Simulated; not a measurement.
# NaWO3: the cost of one run

Program: an electronic-structure code. Level of theory: DFT PBE+U (U_eff = 4 eV on W d), plane waves, PAW, no spin–orbit coupling unless a run says so. These are calculated values, not measurements.

**1. The starting structure**

The structure is cubic, space group Pm-3m (No. 221). The conventional cell has a = 3.850 Å, b = 3.850 Å, c = 3.850 Å, α = 90.00°, β = 90.00°, γ = 90.00°. Na (site symmetry m-3m) is surrounded by 12 O at 2.72 Å. W (site symmetry m-3m) is surrounded by 6 O at 1.92 Å. O (site symmetry 4/mmm) is surrounded by 2 W at 1.92 Å and 4 Na at 2.72 Å.

Coordinates:

```cif
data_structure
_symmetry_space_group_name_H-M 'P 1'
_symmetry_Int_Tables_number 1
_cell_length_a 3.8500
_cell_length_b 3.8500
_cell_length_c 3.8500
_cell_angle_alpha 90.000
_cell_angle_beta 90.000
_cell_angle_gamma 90.000
_cell_volume 57.07
loop_
_atom_site_label
_atom_site_type_symbol
_atom_site_fract_x
_atom_site_fract_y
_atom_site_fract_z
_atom_site_occupancy
Na1 Na 0.00000 0.00000 0.00000 1
W1 W 0.50000 0.50000 0.50000 1
O1 O 0.00000 0.50000 0.50000 1
O2 O 0.50000 0.50000 0.00000 1
O3 O 0.50000 0.00000 0.50000 1
```

Magnetic order typed: ferromagnetic.

**2. From atoms, symmetry kept, no search**

Input file input.yaml:

```yaml
crystal:
  lattice:
    - [3.84999719, 0.0, 0.0]
    - [0.0, 3.84999719, 0.0]
    - [0.0, 0.0, 3.84999719]
  atoms:
    - { symbol: Na, position: [0.0, 0.0, 0.0] }
    - { symbol: W, position: [0.5, 0.5, 0.5], spin: 1.0 }
    - { symbol: O, position: [0.0, 0.5, 0.5] }
    - { symbol: O, position: [0.5, 0.5, 0.0] }
    - { symbol: O, position: [0.5, 0.0, 0.5] }
basis:
  ecutwfc: 420
  ecutrho_ratio: 4
kpoints:
  mp_grid: { grid: [5, 5, 5] }
hamiltonian:
  xc: pbe
  hubbard: { sites: [{ site: 1, l: d, u_eff: 4.0 }] }
scf:
  occupations: { method: gaussian, width: 0.05 }
  lower_state_search: "off"
  max_iter: 150
output:
  forces: true
  stress: true
  eigenvalues: true
  populations: true
  hubbard: { sites: [{ site: 1, l: d }] }
magnetization:
  spin_polarized: true
```

The run is started by

```console
$ dft run input.yaml --threads 4 --pin off --max-ram 6144MiB --backend cpu --events-out ev --progress --plain --runs-dir out
```

What time and memory should one allow on 4 threads of Intel Xeon Platinum 8375C at 2.90GHz (Ice Lake), shared host?

About 1.8 s, with a peak of 0.43 GiB.
